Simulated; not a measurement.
An ordered 4-atom cell of MgZnO₂ on the wurtzite lattice, 4 atoms and 34 valence electrons in a cell of about 47 Å³, was run 7 times, each time on 2 threads of Arm Neoverse V1, on a shared host. The times are single readings and vary with the host's load.

| run | k mesh | irreducible k | cutoff (eV) | plane waves | bands | SCF iterations | wall time | peak host memory (GiB) |
| --- | --- | --- | --- | --- | --- | --- | --- | --- |
| relaxation, PBE | 12×12×6 | 100 | 420 | 965 | 21 | 90 | 60 s | 0.42 |
| relaxation, r2SCAN | 12×12×4 | 69 | 500 | 1177 | 21 | 33 | 39 s | 0.52 |
| bands, PBE | 12×12×6 | 100 | 420 | 953 | 22 | 7 | 9.5 s | 0.39 |
| single point, r2SCAN | 12×12×6 | 100 | 500 | 1177 | 22 | 8 | 16 s | 0.51 |
| single point, HSE06 | 6×6×4 | 24 | 420 | 953 | 22 | 16 | 64 s | 1.3 |
| field response, r2SCAN | 9×9×4 | 95 | 500 | 1177 | 21 | 15 | 4.8 min | 1.8 |
| single point, PBE0 | 6×6×4 | 24 | 420 | 953 | 22 | 16 | 66 s | 1.3 |

The slowest run (field response, r2SCAN) took about 30 times as long as the quickest (bands, PBE).
